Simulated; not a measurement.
Ni₂Te₂O: a bulk modulus from differences

The cell was found from a proposed guess, not taken from experiment.

Level of theory: DFT PBE, scalar-relativistic, plane waves, PAW. Cutoff 420 eV, Γ-centred 12×12×12 mesh (5-atom cell), Gaussian smearing of 0.10 eV, no spin polarisation.

```xyz
5
Lattice="-1.9474 1.9474 5.8370 1.9474 -1.9474 5.8370 1.9474 1.9474 -5.8370" Properties=species:S:1:pos:R:3 pbc="T T T"
Ni    0.0000    1.9474    0.0000
Ni    1.9474    0.0000    0.0000
Te    0.0000    0.0000    9.8296
Te    0.0000    0.0000    1.8443
O     0.0000    0.0000    5.8370
```

The cell was set to several volumes, with shape and atoms relaxed at each where symmetry leaves them free. Pressure is positive in compression, and energies count from the lowest row. No row has a gap on its mesh.

| row | V (Å³/atom) | P (GPa) | ΔE (meV/atom) |
| --- | --- | --- | --- |
| 1 | 15.584 | 10.98 | 59.2 |
| 2 | 16.116 | 7.14 | 29.5 |
| 3 | 16.647 | ? | ? |
| 4 | 17.178 | 1.71 | 2.3 |
| 5 | 17.709 | -0.04 | 0.0 |
| 6 | 18.241 | -1.16 | 2.3 |
| 7 | 18.772 | -1.66 | 7.0 |

Question: Find B = −V·ΔP/ΔV from rows 4 and 6 and from rows 1 and 2, and from the two its slope B′ and its value B0 at zero pressure.

Answer: Rows 4 and 6 give −(17.178 + 18.241)/2 × (-1.16 − (1.71))/(18.241 − 17.178) = 47.8 GPa at a mean pressure of 0.28 GPa. Rows 1 and 2 give −(15.584 + 16.116)/2 × (7.14 − (10.98))/(16.116 − 15.584) = 114.4 GPa at a mean pressure of 9.06 GPa. So B′ = (114.4 − 47.8)/(9.06 − (0.28)) = 7.59 and B0 = 47.8 − 7.59 × (0.28) = 45.7 GPa. A third-order Birch–Murnaghan fit to all the energies gives B0 = 45.4 GPa and B′ = 11.6.

Question: Estimate the pressure and energy of row 3.

Answer: From row 5, V0 = 17.709 × (1 + (-0.04)/45.7) = 17.693 Å³/atom. Murnaghan's form P = (B0/B′)·[(V0/V)^B′ − 1] gives (45.7/7.59) × [(17.693/16.647)^7.59 − 1] = 3.54 GPa; the computed pressure is 4.04 GPa, so the estimate is off by -0.50 GPa. The work of compression from row 4, with the mean of the two pressures, gives ΔE = 2.3 + (3.54 + 1.71)/2 × (17.178 − 16.647)/160.2 × 1000 = 11.0 meV/atom (1 eV/Å³ = 160.2 GPa); the computed value is 11.4 meV/atom.

These runs have no spin–orbit coupling, which can matter for Te. No Hubbard U is applied to the 3d shell of Ni. Trial moments died out on the coarse mesh, so the last step has no spin; another magnetic start might hold. All volumes keep the k mesh of the relaxed cell. A later test with randomly moved atoms came back to the same energy, though modes that don't fit the test's cell weren't probed.

Wall times with 5 atoms in the input, where recorded: PBE cell relaxation (2 runs), 27 s to 3.8 min each; PBE fixed-volume relaxation (6 runs), 2.5 to 3 min each. They ran on one thread of Intel Xeon Platinum 8259CL (Skylake/Cascade Lake). Launch command: `dft run input.yaml --threads 1 --pin off --max-ram 2560MiB --backend cpu --events-out ev --progress --plain --runs-dir out`. The times give a sense of scale, and aren't a controlled comparison. The hosts were shared with other jobs. The program was a development build.
